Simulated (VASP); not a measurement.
## RbCl (rocksalt): gaps by functional in VASP

```xyz
2
Lattice="0.0000 3.3058 3.3058 3.3058 0.0000 3.3058 3.3058 3.3058 0.0000" Properties=species:S:1:pos:R:3 pbc="T T T"
Rb    0.0000    0.0000    0.0000
Cl    3.3058    3.3058    3.3058
```

All runs share this cell. Band v is the last that the valence electrons fill when counted band by band, and c is the next. A negative gap between them is a band overlap, as in a metal.

Rank these levels of theory by the band gap that they give, smallest first.
A. PBEsol
B. LDA
C. r²SCAN
D. PBE with spin–orbit coupling
E. PBE

B (4.52 eV), A (4.80 eV), D (4.91 eV), E (4.95 eV), C (5.56 eV).

Cost: 5 timed runs behind this (inputs of 2 atoms) took 22 s to 2.1 min of wall time each (median 24 s), on one MPI rank of Intel Xeon Platinum 8488C. The hosts were shared with other jobs.
